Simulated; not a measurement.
All numbers below come from an electronic-structure code, DFT PBE, scalar-relativistic, plane waves, PAW. All cells share a 420 eV cutoff and Γ-centred k meshes spaced at most about 0.3 Å⁻¹ (about 0.25 or finer for metals, 2π included). No spin polarisation.

Each guess is relaxed in cell and atoms at zero pressure, on a coarse mesh first where it starts far from rest and then on a converged one. The steps can't lower the symmetry of the start, but it can rise. Energies are static (0 K, no zero-point motion).

Two unrelaxed guesses for AlGa₃Sb₂:

A.

```
Al Ga Sb
1.0
     5.44343    0.00000    0.00000
    -2.72171    4.71415    0.00000
     0.00000    0.00000    5.87899
Al Ga Sb
1 3 2
Direct
  0.00000 0.00000 0.50000
  0.50000 0.50000 0.00000
  0.00000 0.50000 0.00000
  0.50000 0.00000 0.00000
  0.66667 0.33333 0.80115
  0.33333 0.66667 0.19885
```

B.

```
Al Ga Sb
1.0
     5.99600    0.00000    0.00000
    -2.99800    5.19269    0.00000
     0.00000    0.00000    4.56935
Al Ga Sb
1 3 2
Direct
  0.00000 0.00000 0.00000
  0.33333 0.66667 0.00000
  0.66667 0.33333 0.00000
  0.00000 0.00000 0.50000
  0.33333 0.66667 0.50000
  0.66667 0.33333 0.50000
```

Problem. Do they relax into the same structure? If not, which is lower?

Solution. No. B ends lower, by 116 meV/atom. A: P-3m1 at 25.1 Å³/atom → P6/mmm at 24.6 Å³/atom; B: P6/mmm at 23.7 Å³/atom → P6/mmm at 22.7 Å³/atom. Counting Sb atoms around Al and Ga (those within 1.25 times the shortest such distance or 1.15 times the sum of covalent radii, 1.27 where that leaves under three; the shortest distance is added where it exceeds 1.18 times the sum of covalent radii; a slash parts the counts of unlike sites), the end of A has Al 6 from 3.2 Å, Ga 4 from 3.2 Å and the end of B has Al 12 from 4.2 Å, Ga 2/6. The end of B holds Sb–Sb nets (shortest 3.04 Å); in the end of A the shortest Sb–Sb distance is 3.20 Å, near bonding range too. End of A. Conventional cell: a = 5.544 Å, c = 5.542 Å. Al has 6 Sb at 3.20 Å and 12 Ga at 3.92 Å; Ga is surrounded by 4 Ga at 2.77 Å and 4 Sb at 3.20 Å; around Sb lie 6 Ga at 3.20 Å, 3 Sb at 3.20 Å and 3 Al at 3.20 Å. End of B. Conventional cell: a = 5.263 Å, c = 5.667 Å. Al is surrounded by 2 Ga at 2.83 Å and 6 Ga at 3.04 Å; Ga on a site of symmetry -6m2 has 2 Sb at 2.83 Å, 3 Al at 3.04 Å and 3 Ga at 3.04 Å; Sb has 2 Ga at 2.83 Å, 3 Ga at 3.04 Å and 3 Sb at 3.04 Å; 1 more site not described.

Ends held by symmetry can be saddle points. Neither end is the lowest form computed: that has space group P3m1 (No. 156) and lies 112 meV/atom below the better end. Even the lowest of the cells shown lies +0.16 eV/atom against the elements. Spin–orbit coupling, which can matter for Sb, is left out. Some structure types and database cells were kept out of the candidates from the start, so a known form may be missing.
